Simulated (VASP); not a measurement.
The system is CuO.

```
CELL_PARAMETERS angstrom
2.83633 0.00000 0.00000
-1.41816 2.45633 0.00000
0.00000 0.00000 2.76811
ATOMIC_POSITIONS crystal
Cu 0.00000 0.00000 0.00000
O 0.66667 0.33333 0.50000
```

Measurements of this composition are mostly on another form, of space group No. 15.

* Program: VASP 6.6.1
* Task: relaxation of cell and atoms
* Functional: PBE
* Potentials or basis: VASP PAW PBE potentials, release 54 (Cu, O)
* Cutoff: 580 eV
* k mesh: 11 × 11 × 10
* Occupations: fermi-dirac, width 0.05 eV
* Spin: no spin polarisation

At the start: pressure -0.4 GPa; volume 9.64 Å³/atom.

**Question.** Where does the relaxation end?

**Answer.** Over 5 steps the energy falls by 9.7 meV/atom and the volume is 9.70 Å³/atom (+0.6 %); space group P-6m2 (No. 187, to 0.05 Å).

Step by step:
```csv
step,energy change (eV),largest force (eV/Å),pressure (GPa),volume (Å³)
1,0.0000,0.0000,-0.45,19.29
2,-0.0163,0.0000,1.26,19.20
3,-0.0178,0.0000,2.09,19.17
4,-0.0190,0.0000,-0.91,19.53
5,-0.0194,0.0000,0.09,19.41
```

Final structure:
```
CELL_PARAMETERS angstrom
2.88730 0.00000 0.00000
-1.44365 2.50047 0.00000
0.00000 0.00000 2.68812
ATOMIC_POSITIONS crystal
Cu 0.00000 0.00000 0.00000
O 0.66667 0.33333 0.50000
```

Caveat: an odd number of electrons without spin polarisation forces a metal; a magnetic or distorted state may lie lower; the run has no spin polarisation.

Time and hardware: the PBE cell relaxation behind this (2 atoms in its input) needed 27 s of wall time on one MPI rank of Intel Xeon 6975P-C (Granite Rapids). The command was `mpirun -np 1 vasp_std > vasp.out`. The host was shared with other jobs, which can slow a run.
